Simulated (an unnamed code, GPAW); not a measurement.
# A Ag chain with two C atoms in line: relaxation, then transmission at several levels, part 2 of 4

Aim: the conductance of a Ag chain with two C atoms in line after relaxation, and whether geometry, basis or functional moves it most.

GPAW 26.7.0 and the unnamed code; unnamed-code plane waves; relaxation of the junction with the lead ends held (the session's first sound run).

So far. Step 2 (Relaxing the atoms): The relaxation lowered the energy of the cell by 0.464 eV.

### Step 3. Plane waves, PBE

Plane waves give the reference curve, free of the bias of atom-centred orbitals.

This step: unnamed-code plane waves; Landauer transmission by layers, zero bias (unnamed code).

File input.yaml:

```yaml
crystal:
  lattice:
    - [9.0, 0.0, 0.0]
    - [0.0, 9.0, 0.0]
    - [0.0, 0.0, 39.6884]
  atoms:
    - { symbol: Ag, position: [0.5, 0.5, 0.0335110511] }
    - { symbol: Ag, position: [0.5, 0.5, 0.1005331533] }
    - { symbol: Ag, position: [0.5, 0.5, 0.1675552554] }
    - { symbol: Ag, position: [0.5, 0.5, 0.2345773576] }
    - { symbol: Ag, position: [0.5, 0.5, 0.3015994598] }
    - { symbol: Ag, position: [0.4379411889, 0.4538326911, 0.3675987828] }
    - { symbol: Ag, position: [0.5300719854, 0.5188775424, 0.4334557715] }
    - { symbol: C, position: [0.5080761677, 0.5054152476, 0.4842236992] }
    - { symbol: C, position: [0.4946479798, 0.506998214, 0.5156178707] }
    - { symbol: Ag, position: [0.4760472896, 0.525469258, 0.5663680885] }
    - { symbol: Ag, position: [0.553416784, 0.4451468859, 0.6323362406] }
    - { symbol: Ag, position: [0.5, 0.5, 0.6984005402] }
    - { symbol: Ag, position: [0.5, 0.5, 0.7654226424] }
    - { symbol: Ag, position: [0.5, 0.5, 0.8324447446] }
    - { symbol: Ag, position: [0.5, 0.5, 0.8994668467] }
    - { symbol: Ag, position: [0.5, 0.5, 0.9664889489] }
kpoints:
  mp_grid: { grid: [1, 1, 2] }
hamiltonian:
  xc: pbe
scf:
  occupations: { method: fermi_dirac, width: 0.1 }
output:
  transmission:
    leads: [[0, 1]]
    e_range: [-2, 2]
    de: 0.025
    kmesh: [1, 1]
    reduced_basis: true
  write_potential: true
  write_density: true
  volumetric_format: npy
  elf: true
```

Command:

```console
dft run input.yaml --threads 4 --pin off --max-ram 8192MiB --backend cpu --events-out ev --progress --plain --runs-dir out
```

Numbers of over 12 decimals in the logs are rounded to 6 here.

Output:

```text
[...]
Crystal: 16 atoms, lattice volume = 3214.760 Å³
Basis set: ecut = 420 eV, 62777 PW (Γ)
Bands: 165, of which v1, the nominal top of the filled ones, is band 137 counted from 1 (136 counted from 0)
Symmetry: 1 space group operations
[...]
k-points: 2
[...]
SCF iter   1: F=—  HF=-106746.596328 eV  |F-HF|=—  |Δ(HF+E_count)|=         —  Δρ=2.23e-3  dr2=2.57e0  ethr=1.77e-3  ⟨swp⟩=9.0  Hψ=1378  notcnv=0  defer=7
[...]
SCF iter  13: F=-106746.375914 eV  HF=-106746.375914 eV  |F-HF|=2.91e-11  |Δ(HF+E_count)|=   9.02e-9  Δρ=1.06e-7  dr2=6.65e-10  ethr=3.65e-11  ⟨swp⟩=15.5  Hψ=1229  notcnv=0
SCF 1 converged in 13 iterations: F = -106746.375914 eV  dr2 = 6.65e-10
[...]
transmission: 50 of 300 steps passed
transmission: 100 of 300 steps passed
[...]
transmission: 300 of 300 steps passed
WARN: The output density's exchange-correlation potential varies sharply where the density is thin. Do not read a vacuum level from v_tot or v_xc, or from such a field of the output density. On a cell that repeats whose density bears no net charge and no dipole along the vacuum's axis use v_es (v_loc + v_h of the components); under efield.dipole_correction with no amplitude use v_es + v_field, which holds any externa [...]
SCF converged after 13 iterations
Free energy (F): -106746.375914 eV
[...]
Internal energy: -106746.107568 eV  (E = F + TS)
E sigma→0 (E₀):  -106746.241741 eV
Entropy (-TS):   -0.268347 eV (-16.772 meV/atom)
Fermi energy:    -3.536943 eV
[...]
--- Band table (eV) ---
  k-point 0: bands = [... 133 lower, -3.9982, -3.8899, -3.8330, -3.7475, -3.3715, -3.0155, -2.3977, -1.8816, ... 24 higher]
  k-point 1: bands = [... 133 lower, -4.0864, -3.8567, -3.8383, -3.6955, -3.4480, -2.9368, -2.4824, -1.7826, ... 24 higher]
--- Transmission ---
  basis      : 717 plane waves across, 50 finite elements along
  points     : 1, standing for a mesh of 1 x 1
  filling    : by the input's occupations and mesh, since the crystals that have channels conduct as metals do. If one of these is a semiconductor, that mesh has misplaced its level
  energies   : 161 from -2.000000 to 2.000000 eV about the Fermi level, 0.025000 eV apart; the leads are filled to 0.000000 eV, and channels, transmission and decay are at 0.000000 eV
  crystal 0  : Ag1, at the sites [0, 1], period 2.6600 Å, over 26.60 Å; its Hamiltonian steps by up to 4.8 meV
    offset         : up to 0.0000 Å between an atom of the period and one for which it stands
    filled         : 17.0 meV over the level at which it is neutral
    channels       : 1.000000e0 a spin
    conductance    : 9.5655e13 S/m² at 300 K; may be off by some 0.0 % by where its bands' edges are placed, 0.0 % from the distance to neutral
  junction   : crystal 0 to crystal 0, 0.70 to 37.73 Å
    transmission   : 1.161004e-1 a spin
    error estimate : 1.545534e-5 a spin from the reduction of the transverse basis, at the most 4.914811e-4 at -0.325000 eV
    conductance    : 1.1036e13 S/m² at 300 K (1.1036e13 on every other energy)
    error estimate : 0.0 % from the energy spacing and 0.0 % from band edges of the leads and from resonances (wavevectors taken as independent; lower de), 0.0 % from the reduction of the transverse basis, 0.8 % from the steps of its leads' Hamiltonians or their offsets (lay more layers), 1.3 % from the distance to neutral
    resistance     : 8.0161e-2 Ω µm² beyond half of each lead's own
```

Run time: 53 s. Hardware: 4 threads of AMD EPYC 9R45, shared host; peak memory 4.7 GiB.

Reading the cycles: dr2 is the Hartree energy of the density residual (eV), the measure of convergence; HF is the Harris–Foulkes estimate of the energy, which meets the free energy F at convergence.

This step gave:

```yaml
lead_level: 0 eV from the Fermi level
transmission_at_the_fermi_level_one_spin: 0.1161
open_channels_of_the_lead_at_the_fermi_level_one_spin: 1
step_of_the_potential_along_the_lead: 4.8 meV
offset_of_the_lead: 0 Å
filling_of_the_lead_less_its_bulk_value_in_size: 17 meV
conductance: 0.1154 G₀
```

One spin. Table of transmission, zone mean by energy, zero at the Fermi level:

energy (eV), transmission, zone mean and a bar:
```
   -2.000      0.008 
   -1.900      0.001 
   -1.800      0.001 
   -1.700      0.000 
   -1.600      0.000 
   -1.500      0.000 
   -1.400      0.000 
   -1.300      0.000 
   -1.200      0.000 
   -1.100      0.000 
   -1.000      0.018 #
   -0.900      0.169 #####
   -0.800      0.878 ###########################
   -0.775      0.989 ##############################
   -0.700      0.802 ########################
   -0.600      0.479 ###############
   -0.500      0.346 ##########
   -0.400      0.336 ##########
   -0.325      0.511 ###############
   -0.300      0.075 ##
   -0.200      0.105 ###
   -0.100      0.122 ####
    0.000      0.116 ####
    0.100      0.104 ###
    0.200      0.091 ###
    0.300      0.080 ##
    0.400      0.071 ##
    0.500      0.065 ##
    0.600      0.060 ##
    0.700      0.057 ##
    0.800      0.055 ##
    0.900      0.054 ##
    1.000      0.053 ##
    1.100      0.052 ##
    1.200      0.052 ##
    1.300      0.053 ##
    1.400      0.054 ##
    1.500      0.055 ##
    1.600      0.057 ##
    1.700      0.060 ##
    1.800      0.063 ##
    1.900      0.067 ##
    2.000      0.073 ##
```

One spin. Open channels, zone mean against energy, zero at the Fermi level:

| energy (eV) | open channels, zone mean |
| --- | --- |
| -2.000 | 3 |
| -1.900 | 1 |
| -1.800 | 1 |
| -1.700 | 0 |
| -1.600 | 0 |
| -1.500 | 0 |
| -1.400 | 0 |
| -1.300 | 0 |
| -1.200 | 0 |
| -1.100 | 1 |
| -1.000 | 1 |
| -0.900 | 1 |
| -0.800 | 1 |
| -0.700 | 1 |
| -0.600 | 1 |
| -0.500 | 1 |
| -0.400 | 1 |
| -0.300 | 1 |
| -0.200 | 1 |
| -0.100 | 1 |
| 0.000 | 1 |
| 0.100 | 1 |
| 0.200 | 1 |
| 0.300 | 1 |
| 0.400 | 1 |
| 0.500 | 1 |
| 0.600 | 1 |
| 0.700 | 1 |
| 0.800 | 1 |
| 0.900 | 1 |
| 1.000 | 1 |
| 1.100 | 1 |
| 1.200 | 1 |
| 1.300 | 1 |
| 1.400 | 1 |
| 1.500 | 1 |
| 1.600 | 1 |
| 1.700 | 1 |
| 1.800 | 1 |
| 1.900 | 1 |
| 2.000 | 1 |

Crystal 0, spin -, k parallel (0, 0); distinct values, listed up to 1.5 1/Å. Im kz of the slowest decaying states against energy, zero at the Fermi level:

| energy (eV) | decay 1 (Å⁻¹) | decay 2 (Å⁻¹) | decay 3 (Å⁻¹) | decay 4 (Å⁻¹) |
| --- | --- | --- | --- | --- |
| -2.000 | 0.583 | 0.776 | 1.34 | 1.35 |
| -1.800 | 0.195 | 0.512 | 0.871 | 0.871 |
| -1.600 | 0.198 | 0.283 | 0.429 | 0.944 |
| -1.400 | 0.297 | 0.328 | 0.341 | 1.00 |
| -1.200 | 0.182 | 0.370 | 0.384 | 1.05 |
| -1.000 | 0.417 | 0.431 | 1.09 | 1.09 |
| -0.800 | 0.443 | 0.484 | 1.13 | 1.13 |
| -0.600 | 0.464 | 0.532 | 1.16 | 1.16 |
| -0.400 | 0.480 | 0.574 | 1.16 | 1.19 |
| -0.200 | 0.492 | 0.612 | 1.14 | 1.19 |
| 0.000 | 0.500 | 0.500 | 0.646 | 1.12 |
| 0.200 | 0.505 | 0.677 | 1.09 | 1.15 |
| 0.400 | 0.507 | 0.706 | 1.07 | 1.13 |
| 0.600 | 0.506 | 0.731 | 1.04 | 1.11 |
| 0.800 | 0.501 | 0.754 | 1.01 | 1.10 |
| 1.000 | 0.494 | 0.776 | 0.987 | 1.08 |
| 1.200 | 0.484 | 0.795 | 0.959 | 1.06 |
| 1.400 | 0.470 | 0.813 | 0.930 | 1.04 |
| 1.600 | 0.453 | 0.829 | 0.900 | 1.03 |
| 1.800 | 0.432 | 0.844 | 0.869 | 1.01 |
| 2.000 | 0.407 | 0.837 | 0.858 | 0.979 |

Crystal 0, spin -, k parallel (0, 0). Table of Re kz of states that move upwards by energy, zero at the Fermi level:

| energy (eV) | channel 1 (Å⁻¹) | channel 2 (Å⁻¹) | channel 3 (Å⁻¹) |
| --- | --- | --- | --- |
| -2.000 | -0.0997 | -0.0997 | 0.942 |
| -1.900 | 0.999 | - | - |
| -1.800 | 1.09 | - | - |
| -1.700 | - | - | - |
| -1.600 | - | - | - |
| -1.500 | - | - | - |
| -1.400 | - | - | - |
| -1.300 | - | - | - |
| -1.200 | - | - | - |
| -1.100 | 0.0576 | - | - |
| -1.000 | 0.197 | - | - |
| -0.900 | 0.272 | - | - |
| -0.800 | 0.329 | - | - |
| -0.700 | 0.376 | - | - |
| -0.600 | 0.417 | - | - |
| -0.500 | 0.454 | - | - |
| -0.400 | 0.487 | - | - |
| -0.300 | 0.517 | - | - |
| -0.200 | 0.545 | - | - |
| -0.100 | 0.571 | - | - |
| 0.000 | 0.595 | - | - |
| 0.100 | 0.617 | - | - |
| 0.200 | 0.639 | - | - |
| 0.300 | 0.659 | - | - |
| 0.400 | 0.679 | - | - |
| 0.500 | 0.697 | - | - |
| 0.600 | 0.715 | - | - |
| 0.700 | 0.732 | - | - |
| 0.800 | 0.749 | - | - |
| 0.900 | 0.765 | - | - |
| 1.000 | 0.781 | - | - |
| 1.100 | 0.796 | - | - |
| 1.200 | 0.810 | - | - |
| 1.300 | 0.825 | - | - |
| 1.400 | 0.839 | - | - |
| 1.500 | 0.852 | - | - |
| 1.600 | 0.866 | - | - |
| 1.700 | 0.879 | - | - |
| 1.800 | 0.892 | - | - |
| 1.900 | 0.904 | - | - |
| 2.000 | 0.917 | - | - |

The electrostatic potential energy of an electron (with the applied field's), less the Fermi level, planar mean oscillates, so the rows of the table below give means over windows of 2.65 Å about each position, cut where the curve ends. Its first 14 maxima inside the range that stand out by 2 % of the span (Å: eV): 2.6: 4.84, 5.3: 4.83, 7.9: 4.85, 10.6: 4.84, 13.4: 4.90, 15.9: 4.96, 18.5: 5.71, 19.8: 5.81, 21.2: 5.71, 23.7: 4.96, 26.3: 4.90, 29.1: 4.84, 31.8: 4.85, 34.4: 4.83. Its first 14 minima: 1.3: 3.55, 4.0: 3.55, 6.6: 3.55, 9.3: 3.58, 11.9: 3.59, 14.6: 3.68, 17.1: 4.02, 19.3: 5.09, 20.4: 5.09, 22.6: 4.03, 25.1: 3.68, 27.8: 3.59, 30.4: 3.58, 33.1: 3.55.

The electrostatic potential energy of an electron (with the applied field's), less the Fermi level, planar mean by z; means over each step:

| z (Å) | electrostatic potential energy of an electron (with the applied field's), less the Fermi level, planar mean (eV) |
| --- | --- |
| 1.32 | 4.22 |
| 3.97 | 4.22 |
| 6.62 | 4.22 |
| 9.27 | 4.24 |
| 11.92 | 4.25 |
| 14.57 | 4.33 |
| 17.22 | 4.72 |
| 19.87 | 5.41 |
| 22.52 | 4.70 |
| 25.17 | 4.33 |
| 27.82 | 4.25 |
| 30.47 | 4.24 |
| 33.12 | 4.22 |
| 35.77 | 4.22 |
| 38.42 | 4.16 |

The valence density, planar mean oscillates, so the rows of the table below give means over windows of 2.65 Å about each position, cut where the curve ends. Its first 14 maxima inside the range that stand out by 2 % of the span (Å: e/Å³): 1.3: 0.235, 4.0: 0.235, 6.6: 0.234, 9.3: 0.233, 11.9: 0.232, 14.6: 0.234, 17.2: 0.235, 20.0: 0.0430, 22.5: 0.235, 25.1: 0.234, 27.8: 0.232, 30.4: 0.233, 33.1: 0.234, 35.7: 0.235. Its minima: 2.6: 0.0113, 5.3: 0.0112, 7.9: 0.0114, 10.6: 0.0112, 13.2: 0.0119, 15.9: 0.0104, 18.4: 0.0203, 21.3: 0.0202, 23.8: 0.0104, 26.5: 0.0119, 29.1: 0.0112, 31.8: 0.0114, 34.4: 0.0112, 37.0: 0.0113.

The valence density, planar mean by z; means over each step:

z (Å), valence density, planar mean (e/Å³) and a bar from the least value:
```
     1.32      0.088 ###########################
     3.97      0.088 ###########################
     6.62      0.088 ###########################
     9.27      0.089 ###########################
    11.92      0.088 ###########################
    14.57      0.089 ###########################
    17.22      0.089 ###########################
    19.87      0.037 
    22.52      0.089 ###########################
    25.17      0.089 ###########################
    27.82      0.088 ###########################
    30.47      0.089 ###########################
    33.12      0.088 ###########################
    35.77      0.088 ###########################
    38.42      0.095 ##############################
```

ELF in the ca plane at fractional y = 0.505, with atoms of Ag and C within 0.2 Å of it. It is the smooth field of the valence electrons, not physical close to the nuclei.

Ten even steps from '0' (0.00) to '9' (0.81), each cell a mean:
```
00000000000000000000000000000000000000000000
00000000000000000000000000000000000000000000
00000000000000000000000000000000000000000000
00000000000000000000000000000000000000000000
00000000000000000000000000000000000000001111
00000110000000000001110000000000000000011111
11111111111111000111111112221100011000111222
11111211111221100122222244443221111111122222
21122222122222101234322577766542222211123432
21234542222222211356643898998873233321235653
21257763222233211479853986997894356421246764
32368974223454321479854952982694588631235653
32358874224676421356634975983793589741233432
22245653224676421234324888998983477631122222
21223322223565321122223677788862345421122222
11122222222343211112212344555532223210012222
11111111112222110011111112222211122110001111
00011111111111110000000001111001111100000111
00000000111111100000000000000000000000000000
00000000001111000000000000000000000000000000
00000000000000000000000000000000000000000000
00000000000000000000000000000000000000000000
00000000000000000000000000000000000000000000
00000000000000000000000000000000000000000000
```
Columns run along c (16.0 Å, from fractional 0.26 to 0.66 of the cell), rows up along a (9.0 Å). Atoms in or near the plane, at fractional coordinates: Ag at (0.30, 0.50), Ag at (0.43, 0.53), C at (0.48, 0.51), C at (0.52, 0.49), Ag at (0.57, 0.48).

Valence density in the ca plane at fractional y = 0.505, with atoms of Ag and C within 0.2 Å of it. It is the smooth field of the valence electrons, not physical close to the nuclei.

Ten steps, logarithmic in the rise over the least value, from '0' (0 e/Å³) to '9' (18 e/Å³), each cell a mean:
```
00000000000000000000000000000000000000000000
00000000000000000000000000000000000000000000
00000000000000000000000000000000000000000000
00000000000000000000000000000000000000000000
00000000000000000000000000000000000000000000
00000000000000000000000000000000000000000000
00000000000000000000000000000000000000000000
00000000000000000011100000000000000000001110
00011110000000000133321111111000000000123432
11134542100000001367742233322211122211146763
31258874111222112589963344444432466521247764
32379985212554212589963455555443689742236653
32369984224787421367743344555444699852123432
21246753124787421234321233333333588731011111
10112321113676310011110111112111345320000000
00000100011333100000000000000000111100000000
00000000000111000000000000000000000000000000
00000000000000000000000000000000000000000000
00000000000000000000000000000000000000000000
00000000000000000000000000000000000000000000
00000000000000000000000000000000000000000000
00000000000000000000000000000000000000000000
00000000000000000000000000000000000000000000
00000000000000000000000000000000000000000000
```
Columns run along c (16.0 Å, from fractional 0.26 to 0.66 of the cell), rows up along a (9.0 Å). Atoms in or near the plane, at fractional coordinates: Ag at (0.30, 0.50), Ag at (0.43, 0.53), C at (0.48, 0.51), C at (0.52, 0.49), Ag at (0.57, 0.48).

Electrostatic potential energy in the ca plane at fractional y = 0.505, with atoms of Ag and C within 0.2 Å of it. With pseudopotentials it is smooth inside the atoms' cores, unlike the true potential.

Ten even steps from '0' (-37 eV) to '9' (3 eV), each cell a mean:
```
99999999999999999999999999999999999999999999
99999999999999999999999999999999999999999999
99999999999999999999999999999999999999999999
99999999999999999999999999999999999999999999
99999999999999999999999999999999999999999999
99999999999999999999999999999999999999999999
99999999999999999999999999999999999999999999
99999999999999999988899999999999999999988889
99988889999999998865689999999999999999875568
88864457999999998521148877888899877788852126
68730015898878887300026510342378522478741015
57510003787434787300026300000046200147852136
68620004774101588521147510210056100037876568
78752136874001478865689876764587300158888889
89887678886213689988899999999998744578999999
99999899998656889999999999999999988889999999
99999999999888999999999999999999999999999999
99999999999999999999999999999999999999999999
99999999999999999999999999999999999999999999
99999999999999999999999999999999999999999999
99999999999999999999999999999999999999999999
99999999999999999999999999999999999999999999
99999999999999999999999999999999999999999999
99999999999999999999999999999999999999999999
```
Columns run along c (16.0 Å, from fractional 0.26 to 0.66 of the cell; values clipped at the 3rd and 97th percentile), rows up along a (9.0 Å). Atoms in or near the plane, at fractional coordinates: Ag at (0.30, 0.50), Ag at (0.43, 0.53), C at (0.48, 0.51), C at (0.52, 0.49), Ag at (0.57, 0.48).

T at the Fermi level is 0.116 of 1 open channels a spin.

[end of part 2 of 4]

[Logs are printed without paths, hosts, clocks, repeated set-up lines and the standing remarks that a program may print on its own settings, such as how far it seeks lower states.]

[Hosts, paths, dates, database ids (printed as entryN), source tags and the programs' standing remarks are cut or masked in the printed files.]
